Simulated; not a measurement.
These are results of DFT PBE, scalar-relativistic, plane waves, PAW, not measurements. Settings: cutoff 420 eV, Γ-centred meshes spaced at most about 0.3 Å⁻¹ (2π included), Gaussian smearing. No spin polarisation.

All energies are static (0 K, no zero-point motion).

Task: Which of these relaxed structures of Li2CaO2 is the lowest in energy?
A.

```xyz
5
Lattice="3.3597 0.0000 0.0000 -1.6799 2.9096 0.0000 0.0000 0.0000 5.4718" Properties=species:S:1:pos:R:3 pbc="T T T"
Li    0.0000    1.9397    4.8368
Li    1.6799    0.9699    0.6350
Ca    0.0000    0.0000    2.7359
O     0.0000    1.9397    1.3337
O     1.6799    0.9699    4.1381
```

B.

```xyz
5
Lattice="3.7257 0.0000 0.0000 0.0000 3.7257 0.0000 0.0000 0.0000 5.3238" Properties=species:S:1:pos:R:3 pbc="T T T"
Li    0.0000    0.0000    0.0000
Li    1.8628    1.8628    2.6619
Ca    0.0000    0.0000    2.6619
O     1.8628    0.0000    3.7908
O     0.0000    1.8628    1.5330
```

Result: A. The other, B, lies 0.48 eV/atom higher. Forms: A P-3m1; B P-4m2. Counting O atoms around Ca and Li (those within 1.25 times the shortest such distance or 1.15 times the sum of covalent radii; the shortest distance is added where it is long for a bond; a slash parts the counts of unlike sites): A has Li 4, Ca 6; B has Li 4/4 from 2.4 Å, Ca 4. Both come from invented guesses. Shaken at random and relaxed again, A came back.

Cells without such a test can be saddle points. Some types were kept out of the candidates beforehand, so the set may lack a known form.
